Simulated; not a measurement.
Input

```yaml
crystal:
  lattice:
    - [7.3325648077, 0.0, 0.0]
    - [0.0, 7.3325648077, 0.0]
    - [0.0, 0.0, 7.3325648077]
  atoms:
    - { symbol: Sr, position: [1.0, 1.0, 0.0] }
    - { symbol: Sr, position: [0.5, 0.5, 0.5] }
    - { symbol: Sr, position: [0.25, 1.0, 0.5] }
    - { symbol: Sr, position: [0.75, 0.0, 0.5] }
    - { symbol: Sr, position: [0.5, 0.25, 1.0] }
    - { symbol: Sr, position: [0.5, 0.75, 1.0] }
    - { symbol: Sr, position: [0.0, 0.5, 0.25] }
    - { symbol: Sr, position: [0.0, 0.5, 0.75] }
hamiltonian:
  xc: lda
  pseudopotentials:
    kind: paw
    paw:
      Sr: "pseudopotentials/Sr.paw"
basis:
  ecutwfc: 420
  fft_grid_basis: typed
kpoints:
  mp_grid: { grid: [5, 5, 5], shift: [0, 0, 0] }
magnetization:
  spin_polarized: false
scf:
  occupations: { method: fermi_dirac, width: 0.1 }
```

Terminal output

```
Warning: the record states the generating functional pbe (its physics header spells it `PBE`), which answers neither for hamiltonian.xc's functional nor for the lda family's — results may be inconsistent (PPs are generated against a specific XC)
Engine: dft, x86_64-unknown-linux-gnu
Pseudopotentials: kind: paw
Pseudopotential: Sr, paw, valence charge 10, recommended cutoff 420 eV (normal) 
Functional definition: SPW92
  exchange = slater_x
  correlation = pw_c
Crystal: 8 atoms, lattice volume = 394.246 Å³
Basis set: ecut = 420 eV, 7809 PW (Γ)
Bands: 48, of which v1, the nominal top of the filled ones, is band 40 counted from 1 (39 counted from 0)
Symmetry: 48 space group operations
Space group: Pm-3n (ITA 223), of the structure as read, at distance tolerance 7.3e-5 Å
k-points: 10 of 125
Non-local potential: Sr, projectors of the file, l = 0: 3, l = 1: 2, l = 2: 2
PAW form: soft (Blöchl's): semilocal exchange-correlation on the pseudo side does not see the compensation charge
PAW frozen core: Sr, regenerated for the run's functional, and the local potential with it (the file was generated under x = pbe(κ = 0.804, μ = 0.2195149727645171), c = pbe(β = 0.06672455060314922))
PAW one-centre angular grid: Sr, 110 points (default); XC on 64 Gauss nodes
Initial density: superposition of atomic densities (neutral atoms: chi_scale 0, normalization atom), corrected by the library's trained network
Initial wavefunctions: pseudopotential atomic-orbital guess
Functional: x = slater, c = lda
SCF iter   1: F=—  HF=-27554.378322 eV  |F-HF|=—  |Δ(HF+E_count)|=         —  Δρ=3.53e-3  dr2=2.53e-2  ethr=1.77e-3  ⟨swp⟩=13.8  Hψ=6293  notcnv=0
automatic band count: the SCF goes on with 56 bands, as 48 were too few: the levels above may hold too much charge
SCF iter   2: F=—  HF=-27554.377325 eV  |F-HF|=—  |Δ(HF+E_count)|=   9.98e-4  Δρ=1.91e-3  dr2=9.52e-3  ethr=3.16e-5  ⟨swp⟩=1.4  Hψ=686  notcnv=0
SCF iter   3: F=—  HF=-27554.377191 eV  |F-HF|=—  |Δ(HF+E_count)|=   1.34e-4  Δρ=2.02e-4  dr2=2.85e-4  ethr=1.19e-5  ⟨swp⟩=2.1  Hψ=685  notcnv=0
SCF iter   4: F=—  HF=-27554.377269 eV  |F-HF|=—  |Δ(HF+E_count)|=   7.80e-5  Δρ=4.73e-5  dr2=1.29e-5  ethr=3.56e-7  ⟨swp⟩=2.9  Hψ=1201  notcnv=0
SCF iter   5: F=—  HF=-27554.376400 eV  |F-HF|=—  |Δ(HF+E_count)|=   8.69e-4  Δρ=9.43e-6  dr2=6.51e-7  ethr=1.61e-8  ⟨swp⟩=2.5  Hψ=922  notcnv=0
SCF iter   6: F=-27554.376400 eV  HF=-27554.376400 eV  |F-HF|=3.04e-9  |Δ(HF+E_count)|=   1.73e-7  Δρ=2.50e-6  dr2=2.60e-8  ethr=1.25e-10  ⟨swp⟩=3.4  Hψ=1329  notcnv=0
SCF 1 converged in 6 iterations: F = -27554.376400 eV  dr2 = 2.60e-8
SCF converged after 6 iterations
Free energy (F): -27554.376400 eV
Harris-Foulkes:  -27554.376400 eV  (|F-HF|=3.04e-9)
Internal energy: -27554.121615 eV  (E = F + TS)
E sigma→0 (E₀):  -27554.249007 eV
Entropy (-TS):   -0.254785 eV (-31.848 meV/atom)
Fermi energy:    5.649320 eV
--- Per-component energies (eV) ---
  E_band       = -1030.429707
  E_kinetic    = 1940.155745
  E_local      = -5977.640040  (includes V_loc(G=0)·N_el)
  E_nonlocal   = 1656.874809
  E_hartree    = 1485.818829
  E_xc         = -1356.841725
  E_vxc        = -1273.800097  (∫ρ·V_xc dr)
  E_paw        = -20777.549574  (= ΣΔE_a)
  E_vpaw       = -347.654245  (= ΣTr[D̂ρ^β])
  E_aug_tail   = -0.000013  (compensation charges beyond the density's cutoff)
  E_ewald      = -4527.292728
  E_core_change = 2.353083  (= ΣΔE_core)
  E_smearing   = -0.254785  (= −TS)
  E_closure    = -0.000000  (closes the sum)
  Σ components = -27554.376400   (vs F -27554.376400, Δ=0.00e0)
```

Cost: the run behind this (8 atoms in its input) took 11 s of wall time on 2 threads (processor not recorded). The program was a development build.
